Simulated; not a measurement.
# ZrS2: how the settings move a single-point run

Aim: see which settings change the result for ZrS2, by how much, and at what cost. The cell is built on a prototype (CdCl2 type) and needn't be the phase found in nature.

Computed with an electronic-structure code (reference: DFT, HSE06, plane waves, PAW, unless a step's input says otherwise).

3 further runs of the same task are left out: 1 for a known fault of the program, 2 that didn't finish.

## 1. The system as given

Symmetry: R-3m, No. 166, trigonal system. The conventional cell has a = 3.679 Å, b = 3.679 Å, c = 17.968 Å, α = 90.00°, β = 90.00°, γ = 120.00°. Zr (site symmetry -3m) is surrounded by 6 S at 2.57 Å. S (site symmetry 3m) has 3 Zr at 2.57 Å as nearest neighbours.

Structure file:

```xyz
3
Lattice="1.8395 1.0620 5.9894 -1.8395 1.0620 5.9894 0.0000 -2.1240 5.9894" Properties=species:S:1:pos:R:3 pbc="T T T"
Zr    0.0000    0.0000    0.0000
S     0.0000    0.0000    4.5501
S     0.0000    0.0000   13.4180
```

## 2. Baseline

input.yaml reads:

```yaml
crystal:
  lattice:
    - [1.8394582235, 1.0620117005, 5.9893517699]
    - [-1.8394582235, 1.0620117005, 5.9893517699]
    - [0.0, -2.124023401, 5.9893517699]
  atoms:
    - { symbol: Zr, position: [0.0, 0.0, 0.0] }
    - { symbol: S, position: [0.2532313292, 0.2532313292, 0.2532313292] }
    - { symbol: S, position: [0.7467686708, 0.7467686708, 0.7467686708] }
kpoints:
  mp_grid: { grid: [4, 4, 4] }
hamiltonian:
  xc: hse06
scf:
  occupations: { method: fixed }
  n_extra_bands: 4
output:
  forces: true
  stress: true
  eigenvalues: true
  write_density: true
  write_potential: true
  elf: true
  volumetric_format: npy
```

Run with:

```bash
$ dft run input.yaml --threads 4 --pin off --max-ram 3686MiB --backend cpu --events-out ev --progress --plain --runs-dir out
```

## 3. Changed: exchange pbe, correlation pbe, coeff 0.3, omega 0.3

Changes to input.yaml since step 2:

```diff
@@ -12,3 +12,3 @@
 hamiltonian:
-  xc: hse06
+  xc: { exchange: pbe, correlation: pbe, exx: { coeff: 0.3, omega: 0.3 } }
 scf:
@@ -20,5 +20 @@
   eigenvalues: true
-  write_density: true
-  write_potential: true
-  elf: true
-  volumetric_format: npy
```

## 4. Changing settings: exchange pbe, correlation pbe, coeff 0.05, omega 0.3

Changes to input.yaml since step 2:

```diff
@@ -12,3 +12,3 @@
 hamiltonian:
-  xc: hse06
+  xc: { exchange: pbe, correlation: pbe, exx: { coeff: 0.05, omega: 0.3 } }
 scf:
@@ -20,5 +20 @@
   eigenvalues: true
-  write_density: true
-  write_potential: true
-  elf: true
-  volumetric_format: npy
```

## 5. Changed: ecutwfc 500

Changes to input.yaml since step 2:

```diff
@@ -20,5 +20,3 @@
   eigenvalues: true
-  write_density: true
-  write_potential: true
-  elf: true
-  volumetric_format: npy
+basis:
+  ecutwfc: 500
```

Before running it: what results should come out? Wanted: for each run, ending; energy change; pressure; gap; force.

**Answer**, as computed:

| run | ending | energy change | pressure (GPa) | gap (eV) | force (eV/Å) | cycles | time |
| --- | --- | --- | --- | --- | --- | --- | --- |
| reference | converged | 0 | 0.3 | 1.62 | 0.19 | 15 | 17 s |
| 1: exchange pbe, correlation pbe, coeff 0.3, omega 0.3 | converged | not comparable | 0.2 | 1.56 | 0.21 | 16 | 17 s |
| 2: exchange pbe, correlation pbe, coeff 0.05, omega 0.3 | converged | not comparable | 1.3 | 0.94 | 0.02 | 13 | 15 s |
| 3: ecutwfc 500 | converged | -0.5 meV/atom | 0.3 | 1.62 | 0.19 | 15 | 22 s |

Times don't compare one to one where runs were asked for different outputs or read a saved state (see the inputs); cycles may leave out searches for a lower state.

Residual by cycle in the longest SCF loop of each run; runs are numbered as in the table. The quantity is the density residual dr2, in eV.

| cycle | reference | run 1 | run 2 | run 3 |
| --- | --- | --- | --- | --- |
| 1 | 0.144 | 0.175 | 0.00863 | 0.143 |
| 2 | 0.0972 | 0.116 | 0.0102 | 0.0968 |
| 3 | 0.00331 | 0.00407 | 9.5e-5 | 0.00337 |
| 4 | 0.00144 | 0.00167 | 1.1e-5 | 0.00152 |
| 5 | 5.5e-5 | 6.9e-5 | 1.3e-6 | 5.6e-5 |
| 6 | 1.3e-5 | 1.8e-5 | 2.8e-8 | 1.4e-5 |
| 7 | 9.6e-7 | 1.2e-6 | - | 1.0e-6 |

**Reading.** «ecutwfc 500» moves the energy by -0.5 meV/atom.

Run times: 4 timed runs behind this (inputs of 3 atoms) needed 15 to 22 s of wall time each, on 4 threads (processor not recorded). For example: HSE06 single point, 17 s. The program was a development build.
